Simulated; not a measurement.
## Formation energy of TiSe

```
CELL_PARAMETERS angstrom
3.41862 0.00000 0.00000
-1.70931 2.96061 0.00000
0.00000 0.00000 6.81612
ATOMIC_POSITIONS crystal
Ti 0.00000 0.00000 0.00000
Ti 0.00000 0.00000 0.50000
Se 0.33333 0.66667 0.25000
Se 0.66667 0.33333 0.75000
```

The cell comes from a relaxation on PAW files under the same functional, begun from a database entry that needn't be the ground state.

Computed with an electronic-structure code; functional PBE, scalar-relativistic. Settings: a Γ-centred 12×12×6 k mesh, Fermi–Dirac smearing of 0.05 eV, no spin polarisation. Methods: LAPW: all electrons, basis error target 0.5 meV/atom; PAW: frozen-core files, cutoff 420 eV.

The elements are taken as Se trigonal Se, Ti hcp, each relaxed on PAW files under the same functional and computed by the same method as the compound; zero-point and thermal terms are left out. PBE lacks dispersion, which leaves layered or molecular solids underbound, be they references or the compound itself.

**Question.** Give the formation energy by each method, with the residual pressure at this cell and the LAPW gap.

**Answer.** 

```tsv
method	ΔE(formation) (eV/atom)	P at this cell (GPa)	gap (eV)
LAPW	-1.094	-0.01	0.00
PAW	-1.095	0.00	–
```

**Question.** Give the LAPW value for one formula unit in kJ/mol.

**Answer.** -1.094 eV/atom × 2 atoms × 96.485 kJ/(mol·eV) = -211.1 kJ/mol, at zero temperature and without zero-point motion.

Of two timed runs behind this (inputs of 4 atoms), the shorter took 5 s of wall time and the longer 54 s, on one thread of Intel Xeon 6975P-C (Granite Rapids). Launch command: `dft run input.yaml --threads 1 --pin off --max-ram 3072MiB --backend cpu --events-out ev --progress --plain --runs-dir out`. The hosts were shared with other jobs. The program was a development build.
